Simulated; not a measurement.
**InRh: the effect of functional**

InRh, a sheet with vacuum:

```
In Rh
1.0
     4.42688    0.00000    0.00000
    -2.21344    3.83379    0.00000
     0.00000    0.00000   23.80000
In Rh
1 1
Cartesian
  0.0000 0.0000 7.0001
  2.2135 1.2779 7.0001
```

The cell was built by a generator and needn't be a form met in nature.

Alike in all runs:

```yaml
Program: an electronic-structure code
Task: single point
Potentials_or_basis: all-electron LAPW, scalar-relativistic
Basis_error_allowed: 0.002 eV/atom
k_mesh: 7 × 7 × 1
Occupations: fermi-dirac, width 0.05 eV
Spin: no spin polarisation
```

```tsv
functional	cutoff	work function (eV)
PBE	293 eV (chosen from the basis error)	4.66
LDA	292 eV (chosen from the basis error)	?
PBEsol	292 eV (chosen from the basis error)	4.78
```

Problem. What does the run with functional LDA give?

Solution. Work function 5.03 eV.

Run times: 3 timed runs behind this (inputs of 2 atoms) took 26 to 27 s of wall time each, on 4 threads of Intel Xeon at 2.5 GHz (Skylake/Cascade Lake). The hosts were shared, and the program was a development build.
